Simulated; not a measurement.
Method: DFT PBE, scalar-relativistic, plane waves, PAW, and for the lanthanide a 4f-in-core norm-conserving potential. All cells share a 690 eV cutoff and Γ-centred k meshes spaced at most about 0.3 Å⁻¹ (about 0.25 or finer for metals, 2π included). No spin polarisation in the final relaxations.

All energies are static (0 K, no zero-point motion). All come from trial cells, and lower structures may exist.

Question: Order these relaxed structures of TmB₄ by energy, lowest first, with the energy over the lowest of them.
1.

Space group C2/m (No. 12). a = 3.220 Å, b = 5.502 Å, c = 5.392 Å, α = 90.00°, β = 97.39°, γ = 90.00°
| atom | site | symmetry | x | y | z |
| --- | --- | --- | --- | --- | --- |
| Tm | 2a | 2/m | 0.0000 | 0.0000 | 0.0000 |
| B | 8j | 1 | 0.3955 | 0.8299 | 0.6461 |

2.

Space group R3m:H (No. 160). a = 4.873 Å, b = 4.873 Å, c = 6.952 Å, α = 90.00°, β = 90.00°, γ = 120.00°
```json
{"atom": "Tm", "site": "3a", "symmetry": "3m", "x": "0.3333", "y": "0.6667", "z": "0.7125"}
{"atom": "B", "site": "3a", "symmetry": "3m", "x": "0.3333", "y": "0.6667", "z": "0.0823"}
{"atom": "B", "site": "9b", "symmetry": ".m", "x": "0.2171", "y": "0.7829", "z": "0.3466"}
```

3.

Space group F-43m (No. 216). a = 5.938 Å, b = 5.938 Å, c = 5.938 Å, α = 90.00°, β = 90.00°, γ = 90.00°
| atom | site | symmetry | x | y | z |
| --- | --- | --- | --- | --- | --- |
| Tm | 4d | -43m | 0.2500 | 0.2500 | 0.7500 |
| B | 16e | .3m | 0.3759 | 0.3759 | 0.1241 |

4.

Space group I4/mmm (No. 139). a = 5.950 Å, b = 5.950 Å, c = 2.950 Å, α = 90.00°, β = 90.00°, γ = 90.00°
```tsv
atom	site	symmetry	x	y	z
Tm	2a	4/mmm	0.0000	0.0000	0.0000
B	8j	m2m.	0.1417	0.5000	0.0000
```

Answer: 1 (0 meV/atom), 2 (230 meV/atom), 4 (717 meV/atom), 3 (915 meV/atom). Forms: 1 C2/m; 2 R3m; 4 I4/mmm; 3 F-43m. Counting B atoms around Tm (those within 1.25 times the shortest such distance or 1.15 times the sum of covalent radii, 1.27 where that leaves under three; a plus sign parts nearer from farther groups): cell 1 has Tm 12; cell 2 has Tm 16; cell 4 has Tm 8+8; cell 3 has Tm 12. Cell 1 holds B–B nets (shortest 1.79 Å); cell 2 holds B–B nets (shortest 1.70 Å); cell 4 holds B–B chains (shortest 1.69 Å) (bonds between like non-metal atoms; other contacts aren't counted).

Cells relaxed within their symmetry can be saddle points. The C2/m cell of TmB4 came from shaking the I4/mmm one. Some types were kept out of the candidates beforehand, so the set may lack a known form.

The lanthanide is trivalent by construction, without f bands, f moments or other valences.

Cost: 4 of the runs behind this (PBE cell relaxation; inputs of 5 atoms) took 43 s to 4.1 min of wall time each, on one thread of Arm Neoverse V1. Launch command: `dft run input.yaml --threads 1 --pin off --max-ram 2560MiB --backend cpu --events-out ev --progress --plain --runs-dir out`. The hosts were shared, so the times are rough. The program was a development build.
